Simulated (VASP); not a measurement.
# MgO: absorption at finite temperature by a displaced supercell

MgO, Fm-3m (no. 225), 2 atoms in the cell. PBEsol, special (one-shot) thermal displacements in a supercell, independent-particle optics; PAW potentials Mg, O (PBE set).

Variation: as recommended; Supercell: 3 × 3 × 3; Mesh for the optics: 4 × 4 × 4.

## Input

INCAR.step1:
```
PREC     = Accurate       # precision mode
ENCUT    = 400            # plane-wave cutoff, eV
EDIFF    = 1E-8           # SCF threshold, eV
LREAL    = F              # projectors in reciprocal space
LASPH    = T              # aspherical terms in the spheres
LWAVE    = F              # write WAVECAR
LCHARG   = F              # write CHGCAR
ALGO     = Normal         # electronic algorithm
NELM     = 100            # most SCF steps
ISMEAR   = 0              # smearing method
SIGMA    = 0.01           # smearing width, eV
EFERMI   = MIDGAP       
GGA      = PS             # functional
IBRION   = 2              # ionic algorithm
ISIF     = 3              # what is computed and relaxed
NSW      = 60             # ionic steps
EDIFFG   = -0.001         # ionic threshold
```

INCAR.step2, as INCAR.step1 but for:
```
- EDIFF = 1E-8
- IBRION = 2
- ISIF = 3
- NSW = 60
- EDIFFG = -0.001
+ EDIFF = 1E-7
+ IBRION = 6
+ NFREE = 2
+ POTIM = 0.015
+ NSW = 1
+ PHON_LMC = T
+ PHON_NSTRUCT = 0
+ PHON_NTLIST = 3
+ PHON_TLIST = 0.0 300.0 700.0
+ KPAR = 2
```

INCAR.step3:
```
PREC     = Normal         # precision mode
ENCUT    = 400            # plane-wave cutoff, eV
EDIFF    = 1E-6           # SCF threshold, eV
LREAL    = Auto         
LASPH    = T              # aspherical terms in the spheres
LWAVE    = F              # write WAVECAR
LCHARG   = F              # write CHGCAR
ALGO     = Normal         # electronic algorithm
NELM     = 100            # most SCF steps
ISMEAR   = 0              # smearing method
SIGMA    = 0.05           # smearing width, eV
EFERMI   = MIDGAP       
GGA      = PS             # functional
NCORE    = 1            
LOPTICS  = T              # frequency-dependent dielectric function
CSHIFT   = 0.02         
NEDOS    = 3000           # points of the DOS
KPAR     = 4            
ISYM     = 0            
NBANDS   = 243            # bands
```

KPOINTS.step1:
```
k-points
0
Gamma
  12 12 12
```

KPOINTS.step2:
```
Automatic mesh
0
Gamma
  2 2 2
  0 0 0
```

KPOINTS.step3:
```
Automatic mesh
0
Gamma
  4 4 4
  0 0 0
```

POSCAR.step1:
```
MgO
1.0
    0.0000000000      2.0970013927      2.0970013927
    2.0970013927      0.0000000000      2.0970013927
    2.0970013927      2.0970013927      0.0000000000
Mg O
1 1
Direct
    0.0000000000      0.0000000000      0.0000000000
    0.5000000000      0.5000000000      0.5000000000
```

POSCAR.step2:
```
Mg O
 1.0000000000000000
     0.0000000000000000    6.2553613460527462    6.2553613460527462
     6.2553613460527462    0.0000000000000000    6.2553613460527462
     6.2553613460527462    6.2553613460527462    0.0000000000000000
 Mg  O
  27  27
Direct
  0.0000000000000000  0.0000000000000000 -0.0000000000000000
  0.0000000000000000  0.0000000000000000  0.3333333333333333
  0.0000000000000000  0.0000000000000000  0.6666666666666666
  0.0000000000000001  0.3333333333333334 -0.0000000000000001
  0.0000000000000000  0.3333333333333333  0.3333333333333333
  0.0000000000000000  0.3333333333333333  0.6666666666666666
  0.0000000000000001  0.6666666666666670 -0.0000000000000001
  0.0000000000000002  0.6666666666666670  0.3333333333333331
  0.0000000000000000  0.6666666666666666  0.6666666666666666
  0.3333333333333335  0.0000000000000001 -0.0000000000000001
  0.3333333333333333  0.0000000000000000  0.3333333333333333
  0.3333333333333333  0.0000000000000000  0.6666666666666666
  0.3333333333333335  0.3333333333333335 -0.0000000000000001
  0.3333333333333335  0.3333333333333335  0.3333333333333331
  0.3333333333333333  0.3333333333333333  0.6666666666666666
  0.3333333333333334  0.6666666666666670 -0.0000000000000001
  0.3333333333333335  0.6666666666666670  0.3333333333333331
  0.3333333333333333  0.6666666666666666  0.6666666666666666
  0.6666666666666670  0.0000000000000001 -0.0000000000000001
  0.6666666666666670  0.0000000000000002  0.3333333333333331
  0.6666666666666666  0.0000000000000000  0.6666666666666666
  0.6666666666666670  0.3333333333333334 -0.0000000000000001
  0.6666666666666670  0.3333333333333335  0.3333333333333331
  0.6666666666666666  0.3333333333333333  0.6666666666666666
  0.6666666666666670  0.6666666666666670 -0.0000000000000003
  0.6666666666666670  0.6666666666666670  0.3333333333333331
  0.6666666666666671  0.6666666666666671  0.6666666666666662
  0.1666666666666668  0.1666666666666668  0.1666666666666665
  0.1666666666666669  0.1666666666666669  0.4999999999999998
  0.1666666666666668  0.1666666666666668  0.8333333333333331
  0.1666666666666668  0.4999999999999999  0.1666666666666665
  0.1666666666666669  0.5000000000000002  0.4999999999999998
  0.1666666666666668  0.5000000000000001  0.8333333333333331
  0.1666666666666669  0.8333333333333336  0.1666666666666664
  0.1666666666666669  0.8333333333333335  0.4999999999999998
  0.1666666666666669  0.8333333333333336  0.8333333333333330
  0.4999999999999999  0.1666666666666668  0.1666666666666665
  0.5000000000000002  0.1666666666666669  0.4999999999999998
  0.5000000000000001  0.1666666666666668  0.8333333333333331
  0.5000000000000002  0.5000000000000002  0.1666666666666664
  0.5000000000000002  0.5000000000000002  0.4999999999999998
  0.5000000000000002  0.5000000000000002  0.8333333333333330
  0.5000000000000002  0.8333333333333336  0.1666666666666664
  0.5000000000000002  0.8333333333333335  0.4999999999999998
  0.5000000000000001  0.8333333333333335  0.8333333333333331
  0.8333333333333336  0.1666666666666669  0.1666666666666664
  0.8333333333333335  0.1666666666666669  0.4999999999999998
  0.8333333333333336  0.1666666666666669  0.8333333333333330
  0.8333333333333336  0.5000000000000002  0.1666666666666664
  0.8333333333333335  0.5000000000000002  0.4999999999999998
  0.8333333333333335  0.5000000000000001  0.8333333333333331
  0.8333333333333336  0.8333333333333336  0.1666666666666664
  0.8333333333333337  0.8333333333333337  0.4999999999999996
  0.8333333333333336  0.8333333333333336  0.8333333333333330
```

Commands (each step's output is kept before the next begins; the step before writes the POSCAR.T files):
```
cat potpaw_PBE.64/Mg/POTCAR potpaw_PBE.64/O/POTCAR > POTCAR
cp INCAR.step1 INCAR
cp KPOINTS.step1 KPOINTS
cp POSCAR.step1 POSCAR
mpirun -np 8 vasp_std > vasp.out
cp CONTCAR POSCAR
cp INCAR.step2 INCAR
cp KPOINTS.step2 KPOINTS
cp POSCAR.step2 POSCAR
mpirun -np 8 vasp_std > vasp.out
cp INCAR.step3 INCAR
cp KPOINTS.step3 KPOINTS
mpirun -np 8 vasp_std > vasp.out
cp POSCAR.T=0. POSCAR
mpirun -np 8 vasp_std > vasp.out
cp POSCAR.T=300. POSCAR
mpirun -np 8 vasp_std > vasp.out
cp POSCAR.T=700. POSCAR
mpirun -np 8 vasp_std > vasp.out
```

## Result

- Zero-point change of the gap (meV): -150

Gap at the supercell's Gamma point:

| T (K) | averaged edges (eV) | extreme levels (eV) | change (meV) |
|---|---|---|---|
| 0 | 4.790 | 4.779 | -149.6 |
| 300 | 4.756 | 4.744 | -182.7 |
| 700 | 4.619 | 4.594 | -320.4 |

Absorptive part of the dielectric function, broadened by 0.25 eV:

| E (eV) | atoms at rest | 0 K | 300 K | 700 K |
|---|---|---|---|---|
| 0.50 | 0.000 | 0.000 | 0.000 | 0.000 |
| 0.80 | 0.001 | 0.001 | 0.001 | 0.001 |
| 1.10 | 0.001 | 0.001 | 0.001 | 0.001 |
| 1.40 | 0.001 | 0.001 | 0.001 | 0.001 |
| 1.70 | 0.001 | 0.002 | 0.002 | 0.002 |
| 2.00 | 0.002 | 0.002 | 0.002 | 0.002 |
| 2.30 | 0.002 | 0.002 | 0.002 | 0.002 |
| 2.60 | 0.003 | 0.003 | 0.003 | 0.003 |
| 2.90 | 0.003 | 0.003 | 0.003 | 0.004 |
| 3.20 | 0.004 | 0.004 | 0.004 | 0.004 |
| 3.50 | 0.005 | 0.005 | 0.005 | 0.005 |
| 3.80 | 0.006 | 0.006 | 0.006 | 0.008 |
| 4.10 | 0.008 | 0.011 | 0.012 | 0.021 |
| 4.40 | 0.021 | 0.041 | 0.047 | 0.079 |
| 4.70 | 0.083 | 0.129 | 0.142 | 0.210 |
| 5.00 | 0.213 | 0.321 | 0.352 | 0.483 |
| 5.30 | 0.507 | 0.621 | 0.638 | 0.658 |
| 5.60 | 0.728 | 0.693 | 0.692 | 0.726 |
| 5.90 | 0.727 | 0.802 | 0.833 | 0.967 |

Limits: The shift is that of supercells of 54 atoms and isn't converged in their size; the gap is that between states which the supercell folds onto Gamma, and can miss the true band edges; in this polar crystal the coupling to long waves, often the larger part of the shift, is missing; the optics are of independent particles, without excitons, on a coarse mesh whose single transitions still show.

VASP 6.6.1 took 2307 s on 8 cores (Intel Xeon Platinum 8488C (Sapphire Rapids)), a shared host.
